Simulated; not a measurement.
# TiSe (zincblende): response to moved atoms and strain

Aim: move atoms of TiSe (zincblende) or strain its cell, and read the forces, the stress and the rise in energy. The cell was built by placing the elements on the sites of a structure type; the runs don't test whether it is the stable form.

Program: an electronic-structure code. Level of theory: DFT PBE, scalar-relativistic, plane waves, PAW. These are calculated values, not measurements.

2 further runs of the same task are left out: 1 that didn't finish, 1 set aside as unsound or not needed. Runs told in other sessions of the task aren't counted.

**1. The structure to begin with**

It takes space group F-43m (No. 216, cubic). The conventional cell has a = 5.815 Å, b = 5.815 Å, c = 5.815 Å, α = 90.00°, β = 90.00°, γ = 90.00°. Around Ti (site symmetry -43m) lie 4 Se at 2.52 Å. Se (site symmetry -43m) is surrounded by 4 Ti at 2.52 Å.

As a file:

```
Ti Se
1.0
     0.00000    2.90749    2.90749
     2.90749    0.00000    2.90749
     2.90749    2.90749    0.00000
Ti Se
1 1
Cartesian
  0.0000 0.0000 0.0000
  1.4537 1.4537 1.4537
```

An earlier run at PBE left this cell at 24.578 Å³/atom and 0.06 GPa (10×10×10 mesh).

The changes: atom 2 (Se) moved 0.05 Å along z; atom 2 (Se) moved 0.08 Å along y; strain e2 = -0.01, atoms carried along; strain e5 = -0.01, atoms carried along; all atoms moved at random (σ = 0.15 Å), cell strained at random (1 %).

**2. Atom 2 (Se) moved 0.05 Å along z**

Contents of input.yaml:

```yaml
crystal:
  lattice:
    - [0.0, 2.9074856573, 2.9074856573]
    - [2.9074856573, 0.0, 2.9074856573]
    - [2.9074856573, 2.9074856573, 0.0]
  atoms:
    - { symbol: Ti, position: [0.0, 0.0, 0.0], spin: 1.14 }
    - { symbol: Se, position: [0.2585984947, 0.2585984947, 0.2414015053] }
basis:
  ecutwfc: 420
  ecutrho_ratio: 4
kpoints:
  mp_grid: { grid: [10, 10, 10] }
hamiltonian:
  xc: pbe
scf:
  occupations: { method: gaussian, width: 0.05 }
  lower_state_search: "off"
output:
  forces: true
  stress: true
  eigenvalues: true
  populations: true
  write_density: true
  write_potential: true
  elf: true
  volumetric_format: npy
magnetization:
  spin_polarized: true
checkpoint:
  read: start.run
  write: ck
  compress: false
  write_wavefunctions: false
  write_every: 100000
```

start.run holds the converged state of the cell before the atoms were moved.

Run with:

```
$ dft run input.yaml --threads 2 --pin off --max-ram 2662MiB --backend cpu --events-out ev --progress --plain --runs-dir out
```

Output:

```text
Warning: checkpoint.read: the run can stay near the saved state's solution: 1 site(s) moved relative to the saved geometry (max |Δs| = 8.598e-3 fractional); the SCF starts from the saved state under `checkpoint.density_extrapolation: transplant`, in force with no word given. A run without `checkpoint.read` takes nothing of the state. A lower free energy from it at the same positions (and U, V and field ramp, if any), with starting moments typed, shows a solution that this start missed, and an equal or higher one rules none out (checkpoint.read, Limitations, in the input reference)
Warning: RAYON_NUM_THREADS=2 ignored (pool sized by the plan → 2); use --threads N
Engine: dft, aarch64-unknown-linux-gnu
Pseudopotentials: kind: paw
Pseudopotential: Ti, paw, valence charge 12, recommended cutoff 420 eV (normal), Ti.paw
Pseudopotential: Se, paw, valence charge 16, recommended cutoff 420 eV (normal), Se.paw
Functional definition: PBE
  parameter kappa = 0.804
  parameter beta = 0.06672455060314922
  exchange = pbe_x(kappa = kappa, mu = beta*pi^2/3)
  correlation = pbe_c(beta = beta)
Crystal: 2 atoms, lattice volume = 49.157 Å³
Basis set: ecut = 420 eV, 941 PW (Γ), exchange–correlation on 60×60×60 points (8 copies of the dense FFT grid, shifted against one another)
Bands: 19, of which v1, the nominal top of the filled ones, is band 14 counted from 1 (13 counted from 0)
Symmetry: 4 space group operations
Space group: Imm2 (ITA 44), of the structure as read, at distance tolerance 3.7e-5 Å
Magnetic group: BNS 44.229 (UNI 327), of the structure as read, at distance tolerance 3.7e-5 Å
k-points: 171 of 1000 (time reversal used)
Non-local potential: Ti, projectors of the file, l = 0: 3, l = 1: 2, l = 2: 3, l = 3: 1
Non-local potential: Se, projectors of the file, l = 0: 2, l = 1: 2, l = 2: 3, l = 3: 1
PAW form: soft (Blöchl's): semilocal exchange-correlation on the pseudo side does not see the compensation charge
PAW one-centre angular grid: Ti, 590 points (default); XC on 64 Gauss nodes
PAW one-centre angular grid: Se, 590 points (default); XC on 64 Gauss nodes
Initial density: read from a saved state, or passed on in memory by an earlier SCF of this step, an earlier step, the calling program or the single point that the run made first, carried with its atoms to this geometry
Starting moments: Σ|m| = 1.14 μB on 1 of 2 sites; this step starts from the density that it was given
Initial wavefunctions: pseudopotential atomic-orbital guess
Functional: x = pbe(κ = 0.804, μ = 0.2195149727645171), c = pbe(β = 0.06672455060314922)
iter 1 solved again at ethr=1.79e-5 eV; its pass at ethr=3.10e-3 eV (dr2=5.02e-3 eV) is discarded
SCF iter   1: F=—  HF=-7969.973303 eV  |F-HF|=—  |Δ(HF+E_count)|=         —  Δρ=2.47e-3 (↑2.47e-3 ↓1.89e-3)  dr2=5.05e-3  dr2_m=2.33e-4  M=1.382 μB ∫|m|=1.476 μB  β_m=0.30  ethr=1.79e-5  ⟨swp⟩=1.6  Hψ=37594  notcnv=0
preconditioner: auto → Kerker (q_TF=auto, 2.484 Å⁻¹)  [metal: Δε(μ)=0.001 eV  Ē_g=7.434 eV  σ=0.050 eV  W_gap=0.01  n_scr=14 (ndim 8)  ℏωp=16.7 eV  f_vac=0.024  D(μ)=3.70/eV (n_scr^D=50)]
spin=Collinear: Kerker preconditioning applied to the charge; magnetization (m = ρ↑ − ρ↓) channel mixes plain (no charge-response kernel on spin).
SCF iter   2: F=—  HF=-7969.972647 eV  |F-HF|=—  |Δ(HF+E_count)|=   6.56e-4  Δρ=1.77e-3 (↑1.77e-3 ↓1.37e-3)  dr2=2.75e-3  dr2_m=1.18e-4  M=1.381 μB ∫|m|=1.475 μB  β_m=0.65  ethr=1.79e-5  ⟨swp⟩=1.0  Hψ=6498  notcnv=0
SCF iter   3: F=—  HF=-7969.972136 eV  |F-HF|=—  |Δ(HF+E_count)|=   5.11e-4  Δρ=2.64e-4 (↑2.64e-4 ↓2.00e-4)  dr2=9.05e-5  dr2_m=3.61e-6  M=1.380 μB ∫|m|=1.474 μB  β_m=0.82  ethr=9.82e-6  ⟨swp⟩=3.0  Hψ=12498  notcnv=0
SCF iter   4: F=—  HF=-7969.972156 eV  |F-HF|=—  |Δ(HF+E_count)|=   1.96e-5  Δρ=7.18e-5 (↑7.18e-5 ↓5.52e-5)  dr2=6.84e-6  dr2_m=2.87e-7  M=1.379 μB ∫|m|=1.473 μB  β_m=0.76  ethr=3.23e-7  ⟨swp⟩=2.0  Hψ=10916  notcnv=0
SCF iter   5: F=—  HF=-7969.972152 eV  |F-HF|=—  |Δ(HF+E_count)|=   3.06e-6  Δρ=2.82e-5 (↑2.82e-5 ↓2.25e-5)  dr2=1.11e-6  dr2_m=6.42e-8  M=1.379 μB ∫|m|=1.473 μB  β_m=0.79  ethr=2.44e-8  ⟨swp⟩=2.0  Hψ=10960  notcnv=0
SCF iter   6: F=—  HF=-7969.972153 eV  |F-HF|=—  |Δ(HF+E_count)|=   7.54e-7  Δρ=1.59e-5 (↑1.59e-5 ↓1.04e-5)  dr2=2.71e-7  dr2_m=2.17e-8  M=1.379 μB ∫|m|=1.472 μB  β_m=0.90  ethr=3.96e-9  ⟨swp⟩=2.0  Hψ=10879  notcnv=0
SCF iter   7: F=—  HF=-7969.972153 eV  |F-HF|=—  |Δ(HF+E_count)|=   1.82e-7  Δρ=9.23e-6 (↑9.23e-6 ↓5.40e-6)  dr2=1.08e-7  dr2_m=3.51e-9  M=1.379 μB ∫|m|=1.472 μB  β_m=0.80  ethr=3.57e-10  ⟨swp⟩=8.4  Hψ=39564  notcnv=0
SCF iter   8: F=-7969.972153 eV  HF=-7969.972153 eV  |F-HF|=4.14e-9  |Δ(HF+E_count)|=   2.35e-9  Δρ=2.54e-6 (↑2.54e-6 ↓1.75e-6)  dr2=9.39e-9  dr2_m=5.77e-10  M=1.379 μB ∫|m|=1.472 μB  ethr=3.57e-10  ⟨swp⟩=8.0  Hψ=38575  notcnv=0
SCF 1 converged in 8 iterations: F = -7969.972153 eV  dr2 = 9.39e-9
SCF converged after 8 iterations
Magnetization: 1.3787 μB (14.6894 up, 13.3106 down)
Absolute magnetization: 1.4666 μB (∫|ρ↑−ρ↓|, with the PAW one-centre terms)
Spin contamination: 0.0104 ħ² per cell (⟨S²⟩ above its minimum at these occupations)
Per-site moments (μB) at R_I (Å): [(1.0226355000043656, 1.02688727579309), (-0.03277234935610128, 1.02688727579309)]
Free energy (F): -7969.972153 eV
Harris-Foulkes:  -7969.972153 eV  (|F-HF|=4.14e-9)
Internal energy: -7969.967495 eV  (E = F + TS)
E sigma→0 (E₀):  -7969.969824 eV
Entropy (-TS):   -0.004658 eV (-2.329 meV/atom)
Fermi energy:    9.186686 eV
--- Per-component energies (eV) ---
  E_band       = -597.102488
  E_kinetic    = 391.911870
  E_local      = -3696.515878  (includes V_loc(G=0)·N_el)
  E_nonlocal   = -584.922988
  E_hartree    = 1732.852813
  E_xc         = -201.380205
  E_vxc        = -219.748427  (∫ρ·V_xc dr)
  E_paw        = -2960.222040  (= ΣΔE_a)
  E_vpaw       = 46.465471  (= ΣTr[D̂ρ^β])
  E_aug_tail   = -0.000474  (compensation charges beyond the density's cutoff)
  E_ewald      = -2651.690592
  E_smearing   = -0.004658  (= −TS)
  E_closure    = 0.000000  (closes the sum)
  Σ components = -7969.972153   (vs F -7969.972153, Δ=0.00e0)
--- Forces (eV/Å), atoms counted from 1 ---
  atom   1  Ti     0.00000000     0.00000000     0.28189545
  atom   2  Se    -0.00000000     0.00000000    -0.28190538
  max |Σ_I F_I| component: 9.92e-6 eV/Å
--- Stress (GPa, compression-positive) ---
        0.139373      -1.934248      -0.000000
       -1.934248       0.139373       0.000000
       -0.000000       0.000000       0.002802
  P = ⅓ Tr σ = 0.0938 GPa (0.938 kbar)
--- Band table (eV; the first three rows and the last of 342) ---
  k-point 0 ↑: bands = ["-48.5998", "-39.2294", "-39.2284", "-39.2266", "-39.2193", "-39.2190", "-24.9128", "-24.9062", "-24.8973", "-5.2517", "5.0913", "5.1458", "5.2064", "8.9625", "8.9682", "9.9418", "12.1489", "12.2903", "12.3917"]
  k-point 1 ↑: bands = ["-48.5997", "-39.2293", "-39.2283", "-39.2265", "-39.2193", "-39.2190", "-24.9148", "-24.9073", "-24.8977", "-5.2020", "4.9690", "5.1130", "5.1848", "8.9408", "8.9492", "10.2655", "11.9158", "12.1830", "12.2785"]
  k-point 2 ↑: bands = ["-48.5994", "-39.2291", "-39.2281", "-39.2265", "-39.2193", "-39.2190", "-24.9212", "-24.9091", "-24.8988", "-5.0685", "4.5083", "5.1664", "5.2167", "8.9154", "8.9357", "10.7040", "11.5900", "11.9459", "11.9699"]
  k-point 170 ↓: bands = ["-47.5206", "-39.2375", "-39.2353", "-39.2333", "-39.2275", "-39.2272", "-23.8570", "-23.8523", "-23.8178", "-4.5083", "3.8250", "5.5484", "5.6422", "8.7149", "10.3093", "10.6693", "10.7461", "10.8399", "13.9065"]
--- Löwdin populations: 2 sites ---
  site symbol       q [e]    m [muB]
     0     Ti     11.4061     1.4362
     1     Se     16.4369    -0.0957
  spilling = 0.005608 (of n_electrons = 28.000000)
```

Run time: 21 s. Hardware: 2 threads of Arm Neoverse V2, shared host; peak memory 0.57 GiB.

Read off: volume 24.578 Å³/atom, pressure 0.09 GPa, a metal on this mesh, spin moments in the atoms' spheres Ti 1.02 μB.

Forces on the atoms, as numbers:

| atom | x (eV/Å) | y (eV/Å) | z (eV/Å) |
| --- | --- | --- | --- |
| Ti1 | 0.000 | 0.000 | 0.282 |
| Se2 | 0.000 | 0.000 | -0.282 |

The maps below are laid out on this run's own conventional cell (a, b, c = 4.112, 4.112, 5.815 Å).

Density in a lattice plane of the grid's cell (edges 4.11 and 5.81 Å, at 0.000 of the third edge), which holds Ti and Se.

Ten even steps from '0' (0.02 e/Å³) to '9' (39.11 e/Å³):
```
2100000000000001
1000000000000000
0000000000000000
0000000242000000
0000001595100000
0000001364100000
0000000010000000
0000000000000000
0000000000000000
0000000000000000
0000000000000000
0000000000000000
0000000000000000
0000000000000000
0000000000000000
0000000000000000
0000000000000000
1000000000000000
2100000000000001
2210000000000012
```
Columns run along the first of these edges and rows up along the second, over one cell in 16 and 20 even steps from the bottom left corner. Atoms in the plane (fractional): Ti at (0.00, 0.00), Se at (0.50, 0.74).

ELF in the same plane.

Ten even steps from '0' (0.00) to '9' (0.81):
```
3564147898741465
8752389999983257
4323799989997323
1126998535899621
1148997313799841
1147997424799741
0136899878998631
0024789999987420
0012578999875210
0001246777642100
0000123444321000
0000011222110000
0000011121110000
0111111111111111
1111111222111111
1100111222111000
4320011121110023
8862001222100268
3575112343211475
0275114676411572
```
Columns run along the first of these edges and rows up along the second, over one cell in 16 and 20 even steps from the bottom left corner. Atoms in the plane (fractional): Ti at (0.00, 0.00), Se at (0.50, 0.74).

Both are smooth fields of the valence electrons: close to the nuclei they are not physical.

Spin density (up less down) in a lattice plane of the grid's cell (edges 4.11 and 5.81 Å, at 0.000 of the third edge), which holds Ti and Se.

Ten even steps from ' ' (-0.02 e/Å³) to '@' (1.02 e/Å³):
```
##++::..                  ..::++
==--..                      ..--
::..                          ..
                                
                                
                                
                                
                                
                                
                                
                                
                                
                                
                                
                                
                                
::..                          ..
==--..                      ..--
##++::                      ::++
@@##--..                  ..--##
```
Columns run along the first of these edges and rows up along the second, over one cell in 16 and 20 even steps from the bottom left corner. Atoms in the plane (fractional): Ti at (0.00, 0.00), Se at (0.50, 0.74).

Outside the cores ELF peaks at 0.82 in the shell around Se, 0.9 Å from Se; 0.82 on the Se–Ti line, 1.0 Å from Se.

**3. Atom 2 (Se) moved 0.08 Å along y**

input.yaml, as its differences from that of step 2:

```diff
@@ -7,3 +7,3 @@
     - { symbol: Ti, position: [0.0, 0.0, 0.0], spin: 1.14 }
-    - { symbol: Se, position: [0.2585984947, 0.2585984947, 0.2414015053] }
+    - { symbol: Se, position: [0.2637575915, 0.2362424085, 0.2637575915] }
 basis:
@@ -23,6 +23,2 @@
   populations: true
-  write_density: true
-  write_potential: true
-  elf: true
-  volumetric_format: npy
 magnetization:
```

start.run holds the converged state of the cell before the atoms were moved.

Run with:

```
$ dft run input.yaml --threads 2 --pin off --max-ram 2662MiB --backend cpu --events-out ev --progress --plain --runs-dir out
```

Output:

```text
Warning: checkpoint.read: the run can stay near the saved state's solution: 1 site(s) moved relative to the saved geometry (max |Δs| = 1.376e-2 fractional); the SCF starts from the saved state under `checkpoint.density_extrapolation: transplant`, in force with no word given. A run without `checkpoint.read` takes nothing of the state. A lower free energy from it at the same positions (and U, V and field ramp, if any), with starting moments typed, shows a solution that this start missed, and an equal or higher one rules none out (checkpoint.read, Limitations, in the input reference)
Warning: RAYON_NUM_THREADS=2 ignored (pool sized by the plan → 2); use --threads N
[... 9 set-up lines as earlier in the session ...]
Crystal: 2 atoms, lattice volume = 49.157 Å³
Basis set: ecut = 420 eV, 941 PW (Γ), exchange–correlation on 60×60×60 points (8 copies of the dense FFT grid, shifted against one another)
Bands: 19, of which v1, the nominal top of the filled ones, is band 14 counted from 1 (13 counted from 0)
[... 2 set-up lines as earlier in the session ...]
Magnetic group: BNS 44.229 (UNI 327), of the structure as read, at distance tolerance 3.7e-5 Å
k-points: 171 of 1000 (time reversal used)
[... 6 set-up lines as earlier in the session ...]
Starting moments: Σ|m| = 1.14 μB on 1 of 2 sites; this step starts from the density that it was given
[... 2 set-up lines as earlier in the session ...]
iter 1 solved again at ethr=4.33e-5 eV; its pass at ethr=3.10e-3 eV (dr2=1.21e-2 eV) is discarded
SCF iter   1: F=—  HF=-7969.963855 eV  |F-HF|=—  |Δ(HF+E_count)|=         —  Δρ=3.73e-3 (↑3.73e-3 ↓3.02e-3)  dr2=1.22e-2  dr2_m=4.81e-4  M=1.377 μB ∫|m|=1.471 μB  β_m=0.30  ethr=4.33e-5  ⟨swp⟩=1.4  Hψ=37361  notcnv=0
preconditioner: auto → Kerker (q_TF=auto, 2.484 Å⁻¹)  [metal: Δε(μ)=0.002 eV  Ē_g=7.433 eV  σ=0.050 eV  W_gap=0.02  n_scr=14 (ndim 8)  ℏωp=16.7 eV  f_vac=0.023  D(μ)=3.47/eV (n_scr^D=26)]
spin=Collinear: Kerker preconditioning applied to the charge; magnetization (m = ρ↑ − ρ↓) channel mixes plain (no charge-response kernel on spin).
SCF iter   2: F=—  HF=-7969.962220 eV  |F-HF|=—  |Δ(HF+E_count)|=   1.64e-3  Δρ=2.67e-3 (↑2.67e-3 ↓2.19e-3)  dr2=6.65e-3  dr2_m=2.44e-4  M=1.376 μB ∫|m|=1.470 μB  β_m=0.65  ethr=4.33e-5  ⟨swp⟩=1.0  Hψ=6505  notcnv=0
SCF iter   3: F=—  HF=-7969.960925 eV  |F-HF|=—  |Δ(HF+E_count)|=   1.30e-3  Δρ=4.01e-4 (↑4.01e-4 ↓3.16e-4)  dr2=2.15e-4  dr2_m=9.12e-6  M=1.373 μB ∫|m|=1.467 μB  β_m=0.82  ethr=2.38e-5  ⟨swp⟩=3.0  Hψ=12679  notcnv=0
SCF iter   4: F=—  HF=-7969.960967 eV  |F-HF|=—  |Δ(HF+E_count)|=   4.20e-5  Δρ=1.13e-4 (↑1.13e-4 ↓8.75e-5)  dr2=1.72e-5  dr2_m=6.48e-7  M=1.372 μB ∫|m|=1.465 μB  β_m=0.79  ethr=7.68e-7  ⟨swp⟩=3.0  Hψ=11342  notcnv=0
SCF iter   5: F=—  HF=-7969.960962 eV  |F-HF|=—  |Δ(HF+E_count)|=   4.76e-6  Δρ=4.74e-5 (↑4.74e-5 ↓3.28e-5)  dr2=2.66e-6  dr2_m=2.67e-7  M=1.371 μB ∫|m|=1.464 μB  β_m=0.80  ethr=6.13e-8  ⟨swp⟩=2.0  Hψ=10964  notcnv=0
SCF iter   6: F=—  HF=-7969.960963 eV  |F-HF|=—  |Δ(HF+E_count)|=   1.43e-6  Δρ=1.93e-5 (↑1.93e-5 ↓1.73e-5)  dr2=5.57e-7  dr2_m=4.01e-8  M=1.371 μB ∫|m|=1.464 μB  β_m=0.90  ethr=9.51e-9  ⟨swp⟩=2.0  Hψ=10954  notcnv=0
iter 7 did not close the SCF: its close was put off for a magnetic moment that had not settled (scf_convergence_deferred on its scf_iter line)
SCF iter   7: F=-7969.960964 eV  HF=-7969.960964 eV  |F-HF|=2.29e-8  |Δ(HF+E_count)|=   3.95e-7  Δρ=4.94e-6 (↑4.46e-6 ↓4.94e-6)  dr2=5.21e-8  dr2_m=2.57e-9  M=1.370 μB ∫|m|=1.464 μB  β_m=0.95  ethr=3.57e-10  ⟨swp⟩=2.5  Hψ=20903  notcnv=0
SCF iter   8: F=-7969.960964 eV  HF=-7969.960964 eV  |F-HF|=2.72e-9  |Δ(HF+E_count)|=   3.36e-8  Δρ=3.40e-6 (↑3.40e-6 ↓1.71e-6)  dr2=1.27e-8  dr2_m=1.18e-9  M=1.370 μB ∫|m|=1.464 μB  ethr=1.86e-10  ⟨swp⟩=2.3  Hψ=19943  notcnv=0
SCF 1 converged in 8 iterations: F = -7969.960964 eV  dr2 = 1.27e-8
SCF converged after 8 iterations
Magnetization: 1.3702 μB (14.6851 up, 13.3149 down)
Absolute magnetization: 1.4581 μB (∫|ρ↑−ρ↓|, with the PAW one-centre terms)
Spin contamination: 0.0103 ħ² per cell (⟨S²⟩ above its minimum at these occupations)
Per-site moments (μB) at R_I (Å): [(1.0098656158359611, 1.0199604310540544), (-0.0328068440520577, 1.0199604310540544)]
Free energy (F): -7969.960964 eV
Harris-Foulkes:  -7969.960964 eV  (|F-HF|=2.72e-9)
Internal energy: -7969.956568 eV  (E = F + TS)
E sigma→0 (E₀):  -7969.958766 eV
Entropy (-TS):   -0.004395 eV (-2.198 meV/atom)
Fermi energy:    9.178775 eV
--- Per-component energies (eV) ---
  E_band       = -597.217926
  E_kinetic    = 391.925062
  E_local      = -3697.289696  (includes V_loc(G=0)·N_el)
  E_nonlocal   = -584.942010
  E_hartree    = 1733.178235
  E_xc         = -201.385121
  E_vxc        = -219.754535  (∫ρ·V_xc dr)
  E_paw        = -2960.209937  (= ΣΔE_a)
  E_vpaw       = 46.483965  (= ΣTr[D̂ρ^β])
  E_aug_tail   = -0.000478  (compensation charges beyond the density's cutoff)
  E_ewald      = -2651.232624
  E_smearing   = -0.004395  (= −TS)
  E_closure    = 0.000000  (closes the sum)
  Σ components = -7969.960964   (vs F -7969.960964, Δ=0.00e0)
--- Forces (eV/Å), atoms counted from 1 ---
  atom   1  Ti     0.00000000     0.46572696    -0.00000000
  atom   2  Se    -0.00000000    -0.46571362    -0.00000000
  max |Σ_I F_I| component: 1.33e-5 eV/Å
--- Stress (GPa, compression-positive) ---
        0.294463      -0.000000      -3.043751
       -0.000000      -0.092504       0.000000
       -3.043751       0.000000       0.294463
  P = ⅓ Tr σ = 0.1655 GPa (1.655 kbar)
--- Band table (eV; the first three rows and the last of 342) ---
  k-point 0 ↑: bands = ["-48.6042", "-39.2325", "-39.2312", "-39.2282", "-39.2216", "-39.2209", "-24.9204", "-24.9108", "-24.8983", "-5.2543", "5.0570", "5.1407", "5.2426", "8.9581", "8.9698", "9.9319", "12.0674", "12.3058", "12.4480"]
  k-point 1 ↑: bands = ["-48.6040", "-39.2325", "-39.2312", "-39.2281", "-39.2216", "-39.2209", "-24.9208", "-24.9121", "-24.9004", "-5.2029", "4.8782", "5.1492", "5.2613", "8.9327", "8.9388", "10.2331", "11.9996", "12.0484", "12.2735"]
  k-point 2 ↑: bands = ["-48.6037", "-39.2324", "-39.2312", "-39.2278", "-39.2216", "-39.2208", "-24.9219", "-24.9168", "-24.9047", "-5.0647", "4.4427", "5.2227", "5.3050", "8.8923", "8.9069", "10.6232", "11.6256", "11.7763", "11.9530"]
  k-point 170 ↓: bands = ["-47.5325", "-39.2409", "-39.2386", "-39.2346", "-39.2297", "-39.2287", "-23.8693", "-23.8665", "-23.8272", "-4.5120", "3.8230", "5.5166", "5.6681", "8.7075", "10.3124", "10.6421", "10.7621", "10.8246", "13.8979"]
--- Löwdin populations: 2 sites ---
  site symbol       q [e]    m [muB]
     0     Ti     11.4069     1.4269
     1     Se     16.4354    -0.0951
  spilling = 0.005630 (of n_electrons = 28.000000)
```

Run time: 18 s. Hardware: 2 threads of Arm Neoverse V2, shared host; peak memory 0.57 GiB.

In short: volume 24.578 Å³/atom, pressure 0.17 GPa, metallic, spin moments in the atoms' spheres Ti 1.01 μB.

Forces on the atoms, as numbers:

| atom | x (eV/Å) | y (eV/Å) | z (eV/Å) |
| --- | --- | --- | --- |
| Ti1 | 0.000 | 0.466 | 0.000 |
| Se2 | 0.000 | -0.466 | 0.000 |

(Continued in part 2 of 3.)
